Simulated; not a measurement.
Method: DFT PBE, scalar-relativistic, plane waves, PAW. All cells share a 420 eV cutoff and Γ-centred k meshes spaced at most about 0.3 Å⁻¹ (about 0.25 or finer for metals, 2π included). No spin polarisation.

Temperature and zero-point effects are left out.

Two relaxed structures of Si2Sb3:

A.

```yaml
crystal:
  lattice:
    - [4.98245, 0.00000, 0.00000]
    - [-2.49123, 4.31493, 0.00000]
    - [0.00000, 0.00000, 5.84835]
  atoms:
    - { symbol: Si, position: [0.33333, 0.66667, 0.22623] }
    - { symbol: Si, position: [0.66667, 0.33333, 0.77377] }
    - { symbol: Sb, position: [0.00000, 0.00000, 0.00000] }
    - { symbol: Sb, position: [0.33333, 0.66667, 0.73023] }
    - { symbol: Sb, position: [0.66667, 0.33333, 0.26977] }
```

B.

```yaml
crystal:
  lattice:
    - [2.02418, 1.16866, 8.45969]
    - [-2.02418, 1.16866, 8.45969]
    - [0.00000, -2.33732, 8.45969]
  atoms:
    - { symbol: Si, position: [0.39919, 0.39919, 0.39919] }
    - { symbol: Si, position: [0.60081, 0.60081, 0.60081] }
    - { symbol: Sb, position: [0.00000, 0.00000, 0.00000] }
    - { symbol: Sb, position: [0.21046, 0.21046, 0.21046] }
    - { symbol: Sb, position: [0.78954, 0.78954, 0.78954] }
```

Question: Which is lower in energy, and by how much?

Answer: B is lower, by 175 meV/atom. A has space group P-3m1 (No. 164), 25.1 Å³/atom and no gap on its mesh; B has the tetradymite type, space group R-3m (No. 166), 24.0 Å³/atom and no gap. Counting Sb atoms around Si (those within 1.25 times the shortest such distance or 1.15 times the sum of covalent radii), A has Si 8 and B has Si 6. The denser one is the lower, and pressure would at first widen the difference. Even the lower one lies +0.24 eV/atom against the reference forms of the elements (uncorrected), so neither is stable at this level. Both come from invented guesses.

Spin–orbit coupling, which can matter for Sb, is left out. Cells relaxed within their symmetry can be saddle points.
